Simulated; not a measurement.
YCu:

```
Y Cu
1.0
     0.00000    2.87800    2.87800
     2.87800    0.00000    2.87800
     2.87800    2.87800    0.00000
Y Cu
1 1
Cartesian
  2.8780 2.8780 2.8780
  0.0000 0.0000 0.0000
```

The cell was built by a generator and needn't be a form met in nature.

Base run:

- Program: an electronic-structure code
- Functional: revPBE
- Potentials or basis: built-in PAW
- Cutoff: 420 eV (not typed: the program's choice for these potentials)
- k mesh: 8 × 8 × 8
- Occupations: fermi-dirac, width 0.05 eV
- Spin: no spin polarisation

Its results: band gap on the k mesh none (metal or under the smearing width); pressure 1.5 GPa.

After a change of settings the same cell gave: band gap on the k mesh none (metal or under the smearing width); pressure 2.4 GPa. Which change was it?
A. functional from revPBE to BLYP
B. functional from revPBE to PBEsol
C. functional from revPBE to PBE; k mesh from 8 × 8 × 8 to 6 × 6 × 6
D. functional from revPBE to PBE

A.

Caveats: the PAW data sets come from PBE, with cores solved anew for the run's functional, which leaves a small shift of forces and pressure.

Time and hardware: 8 timed runs behind this (inputs of 2 atoms) took 0.73 to 4.3 s of wall time each (median 2 s), on 2 threads of Arm Neoverse V2. Of these: PBE single point, 0.73 s; revPBE band structure, 2.5 s. The times give a sense of scale, and aren't a controlled comparison. The hosts were shared, and the program was a development build.
